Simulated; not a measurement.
input.yaml

```yaml
crystal:
  lattice:
    - [-1.5612668457, 1.5612668457, 1.5612668457]
    - [1.5612668457, -1.5612668457, 1.5612668457]
    - [1.5612668457, 1.5612668457, -1.5612668457]
  atoms:
    - { symbol: P, position: [0.0, 0.0, 0.0] }
hamiltonian:
  xc: blyp
  pseudopotentials:
    kind: paw
    paw:
      P: "pseudopotentials/P.paw"
basis:
  ecutwfc: 420
  fft_grid_basis: typed
kpoints:
  mp_grid: { grid: [14, 14, 14], shift: [0, 0, 0] }
magnetization:
  spin_polarized: false
scf:
  occupations: { method: fermi_dirac, width: 0.1 }
relax:
  max_steps: 60
  f_tol: 0.01
  cell: {}
```

and its output:

```
Engine: dft, aarch64-unknown-linux-gnu
Pseudopotentials: kind: paw
Pseudopotential: P, paw, valence charge 5, recommended cutoff 420 eV (normal) 
Functional definition: BLYP
  parameter beta = 0.0042
  parameter a = 0.04918
  parameter b = 0.132
  parameter c = 0.2533
  parameter d = 0.349
  exchange = b88_x(beta = beta)
  correlation = lyp_c(a = a, b = b, c = c, d = d)
Crystal: 1 atoms, lattice volume = 15.223 Å³
Basis set: ecut = 420 eV, 321 PW (Γ), exchange–correlation on 40×40×40 points (8 copies of the dense FFT grid, shifted against one another)
Bands: 7, of which v1, the nominal top of the filled ones, is band 3 counted from 1 (2 counted from 0)
Symmetry: 48 space group operations
Space group: Im-3m (ITA 229), of the structure as read, at distance tolerance 2.5e-5 Å
k-points: 104 of 2744
Non-local potential: P, projectors of the file, l = 0: 2, l = 1: 2, l = 2: 2
PAW form: soft (Blöchl's): semilocal exchange-correlation on the pseudo side does not see the compensation charge
PAW frozen core: P, regenerated for the run's functional, and the local potential with it (the file was generated under x = pbe(κ = 0.804, μ = 0.2195149727645171), c = pbe(β = 0.06672455060314922))
PAW one-centre angular grid: P, 110 points (default); XC on 64 Gauss nodes
Initial density: superposition of atomic densities (neutral atoms: chi_scale 0, normalization atom), corrected by the library's trained network
Initial wavefunctions: pseudopotential atomic-orbital guess
Functional: x = b88, c = lyp
SCF iter   1: F=—  HF=-758.694494 eV  |F-HF|=—  |Δ(HF+E_count)|=         —  Δρ=1.11e-2  dr2=1.94e-2  ethr=1.77e-3  ⟨swp⟩=6.6  Hψ=7141  notcnv=0
SCF iter   2: F=—  HF=-758.687260 eV  |F-HF|=—  |Δ(HF+E_count)|=   7.23e-3  Δρ=3.84e-3  dr2=2.31e-3  ethr=3.87e-4  ⟨swp⟩=1.6  Hψ=1661  notcnv=0  defer=8
SCF iter   3: F=—  HF=-758.686504 eV  |F-HF|=—  |Δ(HF+E_count)|=   7.56e-4  Δρ=3.70e-4  dr2=1.16e-5  ethr=4.62e-5  ⟨swp⟩=2.2  Hψ=973  notcnv=0  defer=8
SCF iter   4: F=—  HF=-758.686518 eV  |F-HF|=—  |Δ(HF+E_count)|=   1.43e-5  Δρ=5.76e-5  dr2=4.45e-7  ethr=2.32e-7  ⟨swp⟩=2.3  Hψ=975  notcnv=0  defer=8
iter 5 did not close the SCF: its close was put off for the readings that it lacked (scf_convergence_deferred on its scf_iter line)
...
SCF iter   2: F=—  HF=-758.703089 eV  |F-HF|=—  |Δ(HF+E_count)|=   1.65e-6  Δρ=9.62e-6  dr2=9.56e-9  ethr=6.72e-10  ⟨swp⟩=1.0  Hψ=733  notcnv=0
SCF iter   3: F=-758.703089 eV  HF=-758.703089 eV  |F-HF|=4.06e-11  |Δ(HF+E_count)|=   6.48e-9  Δρ=6.82e-7  dr2=4.25e-11  ethr=1.41e-10  ⟨swp⟩=4.3  Hψ=1883  notcnv=0
SCF 6 converged in 3 iterations: F = -758.703089 eV  dr2 = 4.25e-11
relax step   6: F+E_penalty+E_count = -758.70308886 eV  Δ(F+E_penalty+E_count) = +5.898e-7 eV  max|allowed force component| = 0.000e0 eV/Å  Δτ_max = 0.0000 Å  P = +0.001 GPa  Ω = 16.276 Å³  energy of the carried Pulay correction = -2.619e-6 eV  (3 SCF iters, dr2 threshold 7.06e-9 eV, accepted)
iter 1 solved again at ethr=6.42e-7 eV; its pass at ethr=3.10e-3 eV (dr2=3.21e-5 eV) is discarded
SCF iter   1: F=—  HF=-758.703091 eV  |F-HF|=—  |Δ(HF+E_count)|=         —  Δρ=1.05e-6  dr2=6.54e-11  ethr=6.42e-7  ⟨swp⟩=3.1  Hψ=9214  notcnv=0
eigensolver tolerance schedule: the retry pair's looser diagonalisation over-reported the residual by 490765.81 of it (diagonalisation noise at an unbounded share of the residual, at the tolerance the schedule requests for it); recorded, not acted on — ethr = c·dr2/N_el stays at c = 1.0e-1
SCF iter   2: F=—  HF=-758.703091 eV  |F-HF|=—  |Δ(HF+E_count)|=   8.83e-7  Δρ=5.10e-7  dr2=1.46e-11  ethr=1.31e-12  ⟨swp⟩=3.7  Hψ=1420  notcnv=0
SCF iter   3: F=-758.703091 eV  HF=-758.703091 eV  |F-HF|=1.93e-12  |Δ(HF+E_count)|=  4.07e-11  Δρ=1.28e-7  dr2=1.14e-12  ethr=1.00e-12  ⟨swp⟩=5.3  Hψ=2166  notcnv=0
SCF 7 converged in 3 iterations: F = -758.703091 eV  dr2 = 1.14e-12
relax step   7: F+E_penalty+E_count = -758.70309148 eV  Δ(F+E_penalty+E_count) = -2.623e-6 eV  max|allowed force component| = 0.000e0 eV/Å  Δτ_max = 0.0000 Å  P = +0.001 GPa  Ω = 16.276 Å³  stress off target by 7.49e-4 GPa  SCF on the basis re-selected at this cell (its energy is not comparable with the rows above)  (3 SCF iters)
basis re-selected at this cell: Δ(F+E_penalty+E_count) = -2.623e-6 eV, ΔP = +0.000 GPa vs the last step (what re-selecting the basis moved, of the pressure what is left beyond the Pulay correction that the steps carried, after the strain that the cell walked since its last selection, with what the two solves' SCF thresholds leave and, on support functions, any second-order correction that the steps lacked; it is no measure of the basis error at this ecutwfc). This SCF's stress stands 7.49e-4 GPa from its target on what of the cell is left free (relax.cell.stress_tol is 5.00e-2 GPa) and its largest allowed force component is 0.00e0 eV/Å (relax.f_tol is 1.00e-2 eV/Å): within both
SCF converged after 3 iterations
Free energy (F): -758.703091 eV
Harris-Foulkes:  -758.703091 eV  (|F-HF|=1.93e-12)
Internal energy: -758.686812 eV  (E = F + TS)
E sigma→0 (E₀):  -758.694952 eV
Entropy (-TS):   -0.016279 eV (-16.279 meV/atom)
Fermi energy:    9.758648 eV
--- Per-component energies (eV) ---
  E_band       = 19.174972
  E_kinetic    = 68.193457
  E_local      = -27.397961  (includes V_loc(G=0)·N_el)
  E_nonlocal   = 34.957135
  E_hartree    = 4.347507
  E_xc         = -58.982713
  E_vxc        = -57.238817  (∫ρ·V_xc dr)
  E_paw        = -574.667738  (= ΣΔE_a)
  E_vpaw       = -8.033857  (= ΣTr[D̂ρ^β])
  E_aug_tail   = 0.000004  (compensation charges beyond the density's cutoff)
  E_ewald      = -205.152912
  E_core_change = 0.016411  (= ΣΔE_core)
  E_smearing   = -0.016279  (= −TS)
  E_closure    = 0.000000  (closes the sum)
  Σ components = -758.703091   (vs F -758.703091, Δ=0.00e0)
--- Forces (eV/Å), atoms counted from 1 ---
  atom   1  P     -0.00000000     0.00000000    -0.00000000
  max |Σ_I F_I| component: 2.67e-32 eV/Å
--- Stress (GPa, compression-positive) ---
        0.000749      -0.000000      -0.000000
       -0.000000       0.000749       0.000000
       -0.000000      -0.000000       0.000749
  P = ⅓ Tr σ = 0.0007 GPa (0.007 kbar)
--- Relaxed structure (5 steps of the walk, 5 accepted, 2 SCFs on fresh bases) ---
  F+E_penalty+E_count = -758.70309148 eV   max|allowed force component| = 0.000e0 eV/Å   (the final SCF, on the basis selected at the relaxed cell)
  cell:  # Å, volume = 16.2762 Å³
    - [-1.5964820725590998, 1.5964820725590998, 1.5964820725590998]
    - [1.5964820725590998, -1.5964820725590998, 1.5964820725590998]
    - [1.5964820725590998, 1.5964820725590998, -1.5964820725590998]
  atoms:
    - { symbol: P, position: [0.0, 0.0, 0.0] }
```

Cost: the BLYP relaxation behind this took 2.8 s of wall time on 2 threads (processor not recorded). The program was a development build.
